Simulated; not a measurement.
Level of theory: DFT PBE, scalar-relativistic, plane waves, PAW. All cells share a 420 eV cutoff and Γ-centred k meshes spaced at most about 0.3 Å⁻¹ (about 0.25 or finer for metals, 2π included). Spin is collinear in cells that carry moments; the others ran without spin or lost their moments.

Each guess is relaxed in cell and atoms at zero pressure, on a coarse mesh first where it starts far from rest and then on a converged one. The steps can't lower the symmetry of the start, but it can rise. Energies are static (0 K, no zero-point motion).

Two unrelaxed guesses for NbInS₄:

A.

```
Nb In S
1.0
     0.00000    4.13341    4.13341
     4.13341    0.00000    4.13341
     4.13341    4.13341    0.00000
Nb In S
1 1 4
Direct
  0.75000 0.75000 0.75000
  0.00000 0.00000 0.00000
  0.87066 0.37645 0.37645
  0.37645 0.37645 0.37645
  0.37645 0.87066 0.37645
  0.37645 0.37645 0.87066
```

B.

```
Nb In S
1.0
     4.27667    0.00000    0.00000
    -2.13834    3.70371    0.00000
     0.00000    0.00000   10.28014
Nb In S
1 1 4
Direct
  0.00000 0.00000 0.00000
  0.00000 0.00000 0.50000
  0.33333 0.66667 0.10852
  0.66667 0.33333 0.10852
  0.66667 0.33333 0.89148
  0.33333 0.66667 0.89148
```

Question: Do they relax into the same structure? If not, which is lower?

Answer: No. B ends lower, by 0.61 eV/atom. A: F-43m at 23.5 Å³/atom → F-43m at 18.4 Å³/atom; B: P6/mmm at 27.1 Å³/atom → P6/mmm at 18.3 Å³/atom. Counting S atoms around In and Nb (those within 1.25 times the shortest such distance or 1.15 times the sum of covalent radii, 1.27 where that leaves under three; the shortest distance is added where it exceeds 1.18 times the sum of covalent radii), the end of A and the end of B both have Nb 12, In 12 from 3.2 Å. The end of B holds S–S pairs (shortest 2.40 Å); in the end of A the shortest S–S distance is 2.66 Å, near bonding range too. End of A. Conventional cell: a = 7.611 Å. In is surrounded by 12 S at 3.16 Å and 4 Nb at 3.30 Å; Nb is surrounded by 12 S at 3.15 Å and 4 In at 3.30 Å; S is surrounded by 6 S at 2.66–2.73 Å, 3 Nb at 3.15 Å and 3 In at 3.16 Å. End of B. Conventional cell: a = 4.507 Å, c = 6.228 Å. Around Nb lie 12 S at 2.87 Å and 2 In at 3.11 Å; In is surrounded by 2 Nb at 3.11 Å and 12 S at 3.23 Å; around S lie 1 S at 2.40 Å, 3 S at 2.60 Å, 3 Nb at 2.87 Å and 3 In at 3.23 Å.

Ends held by symmetry can be saddle points. Neither end is the lowest form computed: that has Nb and In ordered on cadmium iodide sites, space group P-3m1 (No. 164) and lies 0.76 eV/atom below the better end. Even the lowest of the cells shown lies +0.21 eV/atom against the elements. Another magnetic order may lie lower. Some candidate types were left out of the draw beforehand, so a known form may be missing.
